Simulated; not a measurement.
input.yaml

```yaml
crystal:
  lattice:
    - [5.8518333382, 0.0, 0.0]
    - [-2.9259166691, 5.0678363296, 0.0]
    - [0.0, 0.0, 3.5305528746]
  atoms:
    - { symbol: Pb, position: [1.0, 0.0, 0.0] }
    - { symbol: Pb, position: [0.3333333333, 0.6666666667, 0.5] }
    - { symbol: Pb, position: [0.6666666667, 0.3333333333, 0.5] }
hamiltonian:
  xc: rpbe
  pseudopotentials:
    kind: paw
    paw:
      Pb: "pseudopotentials/Pb.paw"
basis:
  ecutwfc: 420
  fft_grid_basis: typed
kpoints:
  mp_grid: { grid: [8, 8, 12], shift: [0, 0, 0] }
magnetization:
  spin_polarized: false
scf:
  occupations: { method: fermi_dirac, width: 0.1 }
output:
  stress: true
```

Output

```
Engine: dft, aarch64-unknown-linux-gnu
Pseudopotentials: kind: paw
Pseudopotential: Pb, paw, valence charge 14, recommended cutoff 420 eV (normal) 
Functional definition: RPBE
  parameter kappa = 0.804
  parameter beta = 0.06672455060314922
  exchange = rpbe_x(kappa = kappa, mu = beta*pi^2/3)
  correlation = pbe_c(beta = beta)
Crystal: 3 atoms, lattice volume = 104.703 Å³
Basis set: ecut = 420 eV, 2051 PW (Γ)
Bands: 25, of which v1, the nominal top of the filled ones, is band 21 counted from 1 (20 counted from 0)
Symmetry: 24 space group operations
Space group: P6/mmm (ITA 191), of the structure as read, at distance tolerance 4.7e-5 Å
k-points: 70 of 768
Non-local potential: Pb, projectors of the file, l = 0: 2, l = 1: 2, l = 2: 2, l = 3: 2
PAW form: soft (Blöchl's): semilocal exchange-correlation on the pseudo side does not see the compensation charge
PAW frozen core: Pb, regenerated for the run's functional, and the local potential with it (the file was generated under x = pbe(κ = 0.804, μ = 0.2195149727645171), c = pbe(β = 0.06672455060314922))
PAW one-centre angular grid: Pb, 590 points (default); XC on 64 Gauss nodes
Initial density: superposition of atomic densities (neutral atoms: chi_scale 0, normalization atom), corrected by the library's trained network
Initial wavefunctions: pseudopotential atomic-orbital guess
Functional: x = rpbe, c = pbe(β = 0.06672455060314922)
SCF iter   1: F=—  HF=-35764.880257 eV  |F-HF|=—  |Δ(HF+E_count)|=         —  Δρ=2.27e-3  dr2=7.22e-3  ethr=1.77e-3  ⟨swp⟩=8.6  Hψ=18604  notcnv=0  defer=19
automatic band count: the SCF goes on with 29 bands, as 25 were too few: the levels above may hold too much charge
SCF iter   2: F=—  HF=-35764.876183 eV  |F-HF|=—  |Δ(HF+E_count)|=   4.07e-3  Δρ=8.85e-4  dr2=1.88e-3  ethr=1.72e-5  ⟨swp⟩=2.3  Hψ=3800  notcnv=0  defer=21
SCF iter   3: F=—  HF=-35764.875946 eV  |F-HF|=—  |Δ(HF+E_count)|=   2.37e-4  Δρ=2.90e-4  dr2=2.80e-4  ethr=4.47e-6  ⟨swp⟩=2.2  Hψ=2830  notcnv=0  defer=21
SCF iter   4: F=—  HF=-35764.875931 eV  |F-HF|=—  |Δ(HF+E_count)|=   1.51e-5  Δρ=1.00e-4  dr2=6.74e-6  ethr=6.67e-7  ⟨swp⟩=3.0  Hψ=3576  notcnv=0  defer=21
SCF iter   5: F=—  HF=-35764.875929 eV  |F-HF|=—  |Δ(HF+E_count)|=   1.70e-6  Δρ=1.34e-5  dr2=1.86e-7  ethr=1.61e-8  ⟨swp⟩=2.0  Hψ=3432  notcnv=0  defer=21
SCF iter   6: F=-35764.875930 eV  HF=-35764.875930 eV  |F-HF|=8.35e-9  |Δ(HF+E_count)|=   1.26e-7  Δρ=3.53e-6  dr2=1.53e-8  ethr=2.38e-10  ⟨swp⟩=4.3  Hψ=5800  notcnv=0
SCF 1 converged in 6 iterations: F = -35764.875930 eV  dr2 = 1.53e-8
SCF converged after 6 iterations
Free energy (F): -35764.875930 eV
Harris-Foulkes:  -35764.875930 eV  (|F-HF|=8.35e-9)
Internal energy: -35764.826569 eV  (E = F + TS)
E sigma→0 (E₀):  -35764.851249 eV
Entropy (-TS):   -0.049361 eV (-16.454 meV/atom)
Fermi energy:    9.103831 eV
--- Per-component energies (eV) ---
  E_band       = -185.433595
  E_kinetic    = 861.773895
  E_local      = -3333.628695  (includes V_loc(G=0)·N_el)
  E_nonlocal   = 1047.968948
  E_hartree    = 1317.639993
  E_xc         = -661.022237
  E_vxc        = -393.318909  (∫ρ·V_xc dr)
  E_paw        = -31262.040325  (= ΣΔE_a)
  E_vpaw       = -1003.507741  (= ΣTr[D̂ρ^β])
  E_aug_tail   = 0.000149  (compensation charges beyond the density's cutoff)
  E_ewald      = -3735.752522
  E_core_change = 0.234227  (= ΣΔE_core)
  E_smearing   = -0.049361  (= −TS)
  E_closure    = -0.000000  (closes the sum)
  Σ components = -35764.875930   (vs F -35764.875930, Δ=0.00e0)
--- Stress (GPa, compression-positive) ---
       -1.391300       0.000000       0.000000
        0.000000      -1.391300       0.000000
        0.000000       0.000000      -1.157953
  P = ⅓ Tr σ = -1.3135 GPa (-13.135 kbar)
```

The RPBE equation of state behind this (3 atoms in its input) needed 6.5 s (wall time) on 2 threads (processor not recorded). The program was a development build.
